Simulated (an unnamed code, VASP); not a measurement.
# One calculation of MgSe3, two programs

```xyz
4
Lattice="4.7110 0.0000 0.0000 0.0000 4.7110 0.0000 0.0000 0.0000 4.7110" Properties=species:S:1:pos:R:3 pbc="T T T"
Mg    0.0000    0.0000    0.0000
Se    0.0000    2.3555    2.3555
Se    2.3555    0.0000    2.3555
Se    2.3555    2.3555    0.0000
```

Change from the starting cell: species swapped into the KPb3 type (Pm-3m, No. 221).

Alike in both runs: task relaxation of cell and atoms; functional PBE; k mesh 4 × 4 × 4; occupations gaussian, width 0.1 eV; no spin polarisation.

```csv
,VASP,unnamed code
version,VASP 6.6.1,unnamed code
potentials or method,"VASP PAW PBE potentials, release 64 (Mg, Se)","scalar-relativistic, plane waves, PAW"
plane-wave cutoff (eV),600,420
valence electrons in the cell,20,58
```

The unnamed code gave:

- gap on the k mesh at the Fermi level, each at its own relaxed structure (eV): none
- relaxed volume (Å³/atom): 21.27
- relaxed cell length with the largest relative difference (Å): 4.398
- energy change over the relaxation (meV/atom): -139

What did VASP give for the same quantities?

gap on the k mesh at the Fermi level, each at its own relaxed structure (eV): none; relaxed volume (Å³/atom): 21.23; relaxed cell length with the largest relative difference (Å): 4.395; energy change over the relaxation (meV/atom): -141.

A gap of «none» marks a metal or a gap that the smearing closes. The two sets of potentials don't hold the same shells in valence.

Caveats: the volume moved by over 15 %.

Time and hardware:

- unnamed code: 10 s of wall time on 1 thread of an Arm Neoverse V2, started by `dft run input.yaml --threads 1 --pin off --max-ram 2048MiB --backend cpu --events-out ev --progress --plain --runs-dir out`.

Each time is that of a single run on a host shared with other jobs, which can slow it. The unnamed code's time covers its whole relaxation, of 5 steps. The unnamed code was a development build. These times show the scale of the cost.
